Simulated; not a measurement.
## IrO$_{2}$, one cell by several methods

```yaml
crystal:
  lattice:
    - [3.14454, 0.00000, 0.00000]
    - [-1.57227, 2.72326, 0.00000]
    - [0.00000, 0.00000, 5.12239]
  atoms:
    - { symbol: Ir, position: [0.00000, 0.00000, 0.00000] }
    - { symbol: O, position: [0.33333, 0.66667, 0.17494] }
    - { symbol: O, position: [0.66667, 0.33333, 0.82506] }
```

Atom numbers follow the list: Ir1, O2, O3.

The cell was built from the CdI2 type and relaxed in the same program, and has space group P-3m1; it needn't be a known or the stable phase.

Spin polarisation is left out, and whether a magnetic state lies lower isn't shown here.

No spin–orbit coupling, which matters for the heavy atoms here.

All numbers are computed: DFT, PBE, PAW with the program's default frozen-core files, scalar-relativistic; DFT, PBE, all-electron PAW with datasets made for the crystal, scalar-relativistic; DFT, PBE, all-electron LAPW, scalar-relativistic.

For PAW: a Γ-centred 14×14×8 k mesh, Fermi–Dirac smearing of 0.05 eV, cutoff 420 eV, no spin polarisation. The crystal-made all-electron datasets (AE datasets) take a cutoff of 440 eV at this cell. LAPW targets a basis error of 0.5 meV/atom. The runs share mesh, smearing and spin set-up. Plane-wave (PAW) pressures include the program's estimate of the Pulay term.

Stress and pressure are positive in compression.

No spin–orbit coupling: at heavy atoms the gradients can be off by tens of per cent for that reason.

In a metal, gradients converge slowly with the k mesh: the values move by tens of per cent from one mesh to another, at times in sign, so only the comparison on one mesh counts.

Levels count from the Fermi level.

```csv
quantity,PAW,AE datasets,LAPW
pressure (GPa),0.03,0.14,0.14
highest filled level at Γ (eV),-1.932,-1.934,-1.934
lowest empty level at Γ (eV),0.459,0.456,0.455
highest filled level at L (eV),-0.582,-0.584,-0.584
lowest empty level at L (eV),2.632,2.641,2.641
highest filled level at M (eV),-0.569,-0.571,-0.571
lowest empty level at M (eV),2.674,2.682,2.682
field gradient Vzz at Ir1 (10²¹ V/m²),13.52,13.21,–
field gradient Vzz at O2 (10²¹ V/m²),-4.71,-4.65,–
```

PAW's pressure differs from the LAPW value by -0.12 GPa. Datasets made for the crystal and LAPW share parts of one code, so their agreement isn't an independent check.

Timing: 3 timed runs behind this (inputs of 3 atoms) needed 37 s to 3.1 min of wall time each, on one thread (processor not recorded). Launch command: `dft run input.yaml --threads 1 --pin off --max-ram 3072MiB --backend cpu --events-out ev --progress --plain --runs-dir out`. The program was a development build.
